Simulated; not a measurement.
## Charge transition levels of Al started on a N site in wurtzite AlN

Supercell of 96 atoms (a = 9.341 Å, b = 10.787 Å, c = 9.967 Å, α = 90.00°, β = 90.00°, γ = 90.00°), the single k point (¼, ¼, ¼) without its symmetry partners, the program with PAW and plane waves, without spin–orbit coupling. Each charge state was relaxed with PBEsol; other functionals are single points on PBEsol atoms; where several starts ran, each row takes the lowest. The valence top and gap of the host come from its small cell on a dense mesh, with the band extrema sought between the mesh points, lined up by the mean potential. Energies hold the monopole and alignment terms (assumed dielectric constant 8.5) and put the Fermi level at the host's valence top.

PBEsol (host gap 4.09 eV):

```
charge  energy less that of q = +3 (eV)  moment (μB)  nearest atoms to the placed atom or the middle of the vacant sites (Å)
    +3                            0.000          1.0                                        N 2.01, N 2.08, Al 2.33, Al 2.46
    +2                            1.651  0 (no spin)                                        N 2.07, N 2.17, Al 2.27, Al 2.42
    +1                            3.832          3.0                                      Al 2.37, Al 2.37, Al 2.37, Al 2.39
     0                            6.671  0 (no spin)                                      Al 2.30, Al 2.32, Al 2.35, Al 2.35
    −1                            9.759          1.0                                      Al 2.26, Al 2.28, Al 2.29, Al 2.30
    −2                           13.461  0 (no spin)                                      Al 2.27, Al 2.27, Al 2.28, Al 2.36
```

Task: Where do the PBEsol transition levels lie? A level (q/q′) is [E(q′) − E(q)]/(q − q′).

Result: Among the charges computed, from the valence top: (+3/+2) at 1.65 eV; (+2/+1) at 2.18 eV; (+1/0) at 2.84 eV; (0/−1) at 3.09 eV; (−1/−2) at 3.70 eV.

HSE06 (host gap 5.54 eV):

```csv
charge,energy less that of q = +3 (eV),moment (μB),nearest atoms to the placed atom or the middle of the vacant sites (Å)
+3,0.000,1.0,"N 2.01, N 2.08, Al 2.33, Al 2.46"
+2,2.537,0 (no spin),"N 2.07, N 2.17, Al 2.27, Al 2.42"
+1,5.307,3.0,"Al 2.37, Al 2.37, Al 2.37, Al 2.39"
0,9.218,0 (no spin),"Al 2.30, Al 2.32, Al 2.35, Al 2.35"
−1,13.026,1.0,"Al 2.26, Al 2.28, Al 2.29, Al 2.30"
−2,17.635,0 (no spin),"Al 2.27, Al 2.27, Al 2.28, Al 2.36"
```

Task: Where do the HSE06 transition levels lie? A level (q/q′) is [E(q′) − E(q)]/(q − q′).

Result: Among the charges computed, from the valence top: (+3/+2) at 2.54 eV; (+2/+1) at 2.77 eV; (+1/−1) at 3.86 eV; (−1/−2) at 4.61 eV. The state 0 is never the lowest among those computed.

Task: By HSE06 the formation energies against the elements at the valence top are 2.81 eV (q = +3), 5.34 eV (q = +2), 8.12 eV (q = +1), 12.03 eV (q = 0), 15.84 eV (q = −1), 20.44 eV (q = −2). Which of these states is stable with the Fermi level 4.16 eV above the valence top?

Result: E(q) + q·E_F gives 15.29 eV (q = +3), 13.66 eV (q = +2), 12.28 eV (q = +1), 12.03 eV (q = 0), 11.68 eV (q = −1), 12.12 eV (q = −2), so q = −1.

Each state relaxed from few starts and may have missed a lower structure; the structure can change with the charge, also beyond the atoms listed.

The alignment term reaches 0.41 eV here, and the levels are uncertain by a good part of that.

The antisite is amphoteric: it has deep donor levels around mid-gap and acceptor levels higher in the gap. An Al atom replacing N brings too few electrons to fill the bonding states it forms with neighbouring Al, leaving a partly occupied p-like shell that can release or take up electrons. The moment of 3.0 μB and the nearly equal Al distances at q = +1 fit a half-filled, t2-like shell with parallel spins. In the +3 and +2 states N atoms become the nearest neighbours, which suggests that the electron-poor Al shifts off site towards anions, though these Al–N contacts are still long.

The HSE06 (+1/−1) level is weak evidence for negative-U behaviour. One electron more than half filling could favour a triplet, which the spinless neutral run excludes; its exchange energy might restore a window for q = 0, as PBEsol already finds. The same constraint at q = +2 probably narrows that state's range as well. The large neutral formation energy suggests a rare defect in equilibrium, although Al-rich growth would lower the cost.

Wall-clock times, where recorded: PBEsol relaxation (6 runs, 96 atoms), 7.9 to 14 s each on one NVIDIA GB200 GPU, with 8 threads; PBEsol single point (2 runs), 0.7 to 31 s each on 7 threads; HSE06 single point (9 runs), 11 s to 5.6 min each on 7 to 8 threads, plus one NVIDIA GB200 or GB300 GPU for 7 of the runs. They ran on 7 to 8 threads of Arm Neoverse V2 (where recorded), plus one NVIDIA GB200 or GB300 GPU for 13 of the runs. Each time covers all that its run computed. Some machines were shared, so the times are rough. The program was a development build.
